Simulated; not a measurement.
Level of theory: DFT PBE, scalar-relativistic, plane waves, PAW. All cells share a 420 eV cutoff and Γ-centred k meshes spaced about 0.3 Å⁻¹ or finer (0.25 for metals, 2π included). No spin polarisation.

Relaxed forms of Na4ICl3:

Cell 1.

```cif
data_structure
_symmetry_space_group_name_H-M 'Cmmm'
_symmetry_Int_Tables_number 65
_cell_length_a 8.3923
_cell_length_b 11.8442
_cell_length_c 4.1993
_cell_angle_alpha 90.000
_cell_angle_beta 90.000
_cell_angle_gamma 90.000
_cell_volume 417.41
loop_
_atom_site_label
_atom_site_type_symbol
_atom_site_symmetry_multiplicity
_atom_site_Wyckoff_symbol
_atom_site_fract_x
_atom_site_fract_y
_atom_site_fract_z
_atom_site_occupancy
Na1 Na 4 i 0.50000 0.25995 0.00000 1
Na2 Na 4 h 0.77070 0.00000 0.50000 1
I1 I 2 b 0.50000 0.00000 0.00000 1
Cl1 Cl 4 f 0.25000 0.75000 0.50000 1
Cl2 Cl 2 a 0.00000 0.00000 0.00000 1
```

Cell 2.

```cif
data_structure
_symmetry_space_group_name_H-M 'I-42m'
_symmetry_Int_Tables_number 121
_cell_length_a 6.5293
_cell_length_b 6.5293
_cell_length_c 12.6802
_cell_angle_alpha 90.000
_cell_angle_beta 90.000
_cell_angle_gamma 90.000
_cell_volume 540.58
loop_
_atom_site_label
_atom_site_type_symbol
_atom_site_symmetry_multiplicity
_atom_site_Wyckoff_symbol
_atom_site_fract_x
_atom_site_fract_y
_atom_site_fract_z
_atom_site_occupancy
Na1 Na 8 i 0.77355 0.22645 0.36444 1
I1 I 2 a 0.00000 0.00000 0.00000 1
Cl1 Cl 4 d 0.00000 0.50000 0.25000 1
Cl2 Cl 2 b 0.50000 0.50000 0.00000 1
```

Cell 3.

```cif
data_structure
_symmetry_space_group_name_H-M 'I4/mmm'
_symmetry_Int_Tables_number 139
_cell_length_a 5.9885
_cell_length_b 5.9885
_cell_length_c 11.7698
_cell_angle_alpha 90.000
_cell_angle_beta 90.000
_cell_angle_gamma 90.000
_cell_volume 422.09
loop_
_atom_site_label
_atom_site_type_symbol
_atom_site_symmetry_multiplicity
_atom_site_Wyckoff_symbol
_atom_site_fract_x
_atom_site_fract_y
_atom_site_fract_z
_atom_site_occupancy
Na1 Na 4 c 0.50000 0.00000 0.00000 1
Na2 Na 4 e 0.00000 0.00000 0.26697 1
I1 I 2 a 0.00000 0.00000 0.00000 1
Cl1 Cl 2 b 0.50000 0.50000 0.00000 1
Cl2 Cl 4 d 0.00000 0.50000 0.25000 1
```

Their energies and Kohn–Sham gaps, in order of energy:

```tsv
row	ΔE (meV/atom)	gap on mesh (eV)
a	0	3.50
b	7	4.36
c	37	3.96
```

Problem. Which row belongs to which cell?

Solution. Row a is cell 1, row b is cell 3, row c is cell 2. Counting Cl or I atoms around Na (for each partner element, those within 1.25 times its shortest distance or 1.15 times the sum of covalent radii, where it is the nearest in units of that sum or under 1.3): cell 1 (Cmmm, 26.1 Å³/atom) has Na 6; cell 2 (I-42m, 33.8 Å³/atom) has Na 4; cell 3 (I4/mmm, 26.4 Å³/atom) has Na 6.

Gaps are read on each cell's k mesh and can be smaller between its points; Kohn–Sham gaps at this level usually fall short of measured ones. The missing spin–orbit coupling can work the other way here. These runs have no spin–orbit coupling, which can matter for I. With atoms moved at random, cell 1 and cell 3 came back. Cell 2 had no clear such test and can be a saddle point.

Wall-clock times, where recorded: PBE cell relaxation (3 runs, 8 atoms), 2.4 to 5.4 min each on one thread; PBE phonon run, 26 min on 3 threads. They ran on AMD EPYC (Zen 3). Launch command of the longest: `dft run input.yaml --threads 3 --pin off --max-ram 7680MiB --backend cpu --events-out ev --progress --plain --runs-dir out`. The times give a sense of scale, and aren't a controlled comparison. The hosts were shared, so the times are rough. The program was a development build.
